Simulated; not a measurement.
Al3InN4: rattling a relaxed structure

It was reached by relaxing an invented guess, and it needn't be the stable form of this composition.

Level of theory: DFT PBE, scalar-relativistic, plane waves, PAW. Cutoff 420 eV; k points 10×10×10 on the computed 8-atom cell (Γ-centred); Gaussian smearing, width 0.02 eV; no spin polarisation.

The cell below (8 atoms, space group I4/mmm (No. 139)) is relaxed within its symmetry.

```xyz
8
Lattice="-2.1507 2.1507 4.2165 2.1507 -2.1507 4.2165 2.1507 2.1507 -4.2165" Properties=species:S:1:pos:R:3 pbc="T T T"
Al    0.0000    0.0000    0.0000
Al    0.0000    2.1507    2.1083
Al    2.1507    0.0000    2.1083
In    0.0000    0.0000    4.2165
N     0.0000    0.0000    6.4754
N     0.0000    0.0000    1.9576
N     0.0000    2.1507    0.0000
N     2.1507    0.0000    0.0000
```

For the test it was strained at random (σ = 1.5 % a component), the atoms were moved at random (σ = 0.05 Å), and all was relaxed again on a coarse 4×4×4 mesh (in the run’s order of axes) with 0.10 eV smearing, with no symmetry imposed.

**Question.** Does it come back?

**Answer.** It returns, within 1 meV/atom of the unmoved cell on that mesh and with the same symmetry when read at 0.1 Å. So it is stable against the distortions that fit this cell and that this random move excites. Modes that don't fit the cell aren't tested. Another cell of Al3InN4 relaxed alike, in P-4m2, lies 0.32 eV/atom lower, so this cell isn't the stable form at this level.

Wall-clock times with 8 atoms in the input, where recorded: PBE single point, 4 s; PBE cell relaxation (3 runs), 91 s to 2.2 min each. They ran on one thread of Arm Neoverse N1. Launch command: `dft run input.yaml --threads 1 --pin off --max-ram 2560MiB --backend cpu --events-out ev --progress --plain --runs-dir out`. This isn't a like-for-like benchmark. The hosts were shared, so the times are rough. The program was a development build.
